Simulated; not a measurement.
All numbers below come from DFT PBE, scalar-relativistic, plane waves, PAW. Settings: cutoff 420 eV, Γ-centred meshes spaced at most about 0.3 Å⁻¹, and about 0.25 Å⁻¹ or finer for metals (2π included), Gaussian smearing. No spin polarisation.

Each guess is relaxed in cell and atoms at zero pressure, on a coarse mesh first where it starts far from rest and then on a converged one. The steps can't lower the symmetry of the start, but it can rise. Energies are static (0 K, no zero-point motion).

Two unrelaxed guesses for Na₆Bi:

A.

Space group P-3m1 (No. 164). a = 3.840 Å, b = 3.840 Å, c = 20.510 Å, α = 90.00°, β = 90.00°, γ = 120.00°
| atom | site | symmetry | x | y | z |
| --- | --- | --- | --- | --- | --- |
| Na | 2d | 3m. | 0.3333 | 0.6667 | 0.6339 |
| Na | 2d | 3m. | 0.6667 | 0.3333 | 0.7803 |
| Na | 2d | 3m. | 0.3333 | 0.6667 | 0.9268 |
| Bi | 1b | -3m. | 0.0000 | 0.0000 | 0.5000 |

B.

Space group Im-3m (No. 229). a = 5.973 Å, b = 5.973 Å, c = 5.973 Å, α = 90.00°, β = 90.00°, γ = 90.00°
```tsv
atom	site	symmetry	x	y	z
Na	12d	-4m.2	0.2500	0.5000	0.0000
Bi	2a	m-3m	0.0000	0.0000	0.0000
```

Problem. Which guess leads to the lower structure, and by how much?

Solution. A ends lower, by 0.48 eV/atom. A: P-3m1 at 37.4 Å³/atom → P-3m1 at 34.9 Å³/atom; B: Im-3m at 15.2 Å³/atom → Im-3m at 39.2 Å³/atom. Counting all near atoms (those within 1.25 times the shortest distance at each site; a plus sign parts nearer from farther groups; a slash parts the counts of unlike sites), the end of A has Na 12/3+9, Bi 6+6 and the end of B has Na 4, Bi 24. End of A. Conventional cell: a = 3.702 Å, c = 20.602 Å. Na on its first site has 3 Bi at 3.32 Å and 9 Na at 3.70–3.82 Å; around Na on its second site lie 12 Na at 3.70–3.82 Å; Bi has 6 Na at 3.32 Å and 6 Bi at 3.70 Å; 1 more site not described. End of B. Conventional cell: a = 8.187 Å. Around Na lie 4 Na at 2.89 Å, 2 Na at 4.09 Å and 4 Bi at 4.58 Å; Bi has 24 Na at 4.58 Å (long against the sum of covalent radii).

Ends held by symmetry can be saddle points. These runs have no spin–orbit coupling, which can matter for Bi.
